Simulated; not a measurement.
# Replacing O in BaO

Level of theory: DFT, PBE, scalar-relativistic, spin polarisation where moments were expected; plane waves to 420 eV with PAW datasets, Gaussian smearing of 0.05 eV.

BaO was relaxed to zero pressure in the antiNiAs structure, built from a prototype.

Symmetry: P6_3/mmc, No. 194, hexagonal system. The conventional cell has a = 3.813 Å, b = 3.813 Å, c = 6.642 Å, α = 90.00°, β = 90.00°, γ = 120.00°. Around Ba (site symmetry -6m2) lie 6 O at 2.76 Å. O (site symmetry -3m) has 6 Ba at 2.76 Å as nearest neighbours. Neighbours are those within 15 % of a site's shortest distance, so a longer bond may be listed from one end only.

Results for BaO: a (Å) 3.813, c (Å) 6.642, V (Å³/atom) 20.91, shortest unlike bond (Å) 2.76, gap (eV) 2.52, B0 (GPa) 67, E_f (eV/atom) -2.50.

Problem. All O is replaced by S and the cell relaxed again in the same space group. What comes out?

Solution. BaS: a (Å) 4.412, c (Å) 7.754, V (Å³/atom) 32.69, shortest unlike bond (Å) 3.20, gap (eV) 1.98, B0 (GPa) 40, E_f (eV/atom) -2.07.

The volume changes by +56.3 %, or +16.1 % in mean length, and the shortest unlike bond by 0.44 Å. The bulk modulus goes from 67.2 to 40.0 GPa, as V^−1.2: with like bonding the larger cell is the softer. The formation energy moves by 0.43 eV/atom, so BaO is the more strongly bound against its own elements. That goes with its larger difference in electronegativity (Pauling: O 3.44, S 2.58, Ba 0.89). For O, S the 2 valence electrons of Ba just fill the anion's shell; these members are gapped.

Whether BaO and BaS form in this structure isn't claimed. Spin–orbit coupling is left out, which matters for the heaviest elements here. The gaps are differences of one-electron levels. E_f is the formation energy from the elements run alike, at 0 K, without zero-point energy or any correction for the binding of gas molecules or dispersion between the molecules, chains or layers of the solid elements; it is good to about 0.01 eV/atom as a calculation.

All runs used the PAW datasets of the set soft_2.

Wall times with 4 atoms in the input, where recorded: PBE fixed-volume relaxation (14 runs), 6.5 to 14 s each; PBE single point (2 runs), 25 to 26 s each. They ran on 2 threads of Arm Neoverse V1 or Arm Neoverse V2. Launch command: `dft run input.yaml --threads 2 --pin off --max-ram 2662MiB --backend cpu --events-out ev --progress --plain --runs-dir out`. This isn't a like-for-like benchmark. The hosts were shared, so the times are rough. The program was a development build.
